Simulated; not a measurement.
**From the elastic tensor of BeH2 to moduli and sound speeds**

Theory: DFT PBE, scalar-relativistic, plane waves, PAW. Plane waves to 420 eV; Γ-centred k mesh 6×6×6; fixed occupations. No spin polarisation.

Space group I-43m (No. 217), cubic, a = 7.152 Å. Around Be lie 4 H at 1.43 Å; H is surrounded by 2 Be at 1.43 Å.

The cell was found from a structure generator's guess, not taken from experiment.

Relaxed-ion constants (GPa, on the Cartesian axes of the calculation):
```
35.2  3.7  3.7  0.0  0.0  0.0
 3.7 35.2  3.7  0.0  0.0  0.0
 3.7  3.7 35.2  0.0  0.0  0.0
 0.0  0.0  0.0 18.8  0.0  0.0
 0.0  0.0  0.0  0.0 18.8  0.0
 0.0  0.0  0.0  0.0  0.0 18.8
```

Density 0.601 g/cm³; 18 atoms in 182.94 Å³.

```
Bulk modulus, Voigt / Reuss / Hill          : 14.2 / 14.2 / 14.2 GPa
Shear modulus, Voigt / Reuss / Hill         : 17.5 / 17.4 / 17.5 GPa
Young's modulus                             : 37 GPa
Poisson ratio                               : 0.063
Pugh ratio B/G                              : 0.81 (under 1.75, the rule of thumb for brittle)
Universal anisotropy index                  : 0.04
Longitudinal and transverse sound speeds    : 7900 and 5395 m/s
Debye temperature from the mean sound speed : 808 K
```

Run time: the PBE elastic-constant run behind this (18 atoms in its input) took 6.6 min (wall time) on one thread of Arm Neoverse V1, with a peak memory of 0.56 GiB. The command was `dft run input.yaml --threads 1 --pin off --max-ram 2560MiB --backend cpu --events-out ev --progress --plain --runs-dir out`. The host was shared, and the program was a development build.
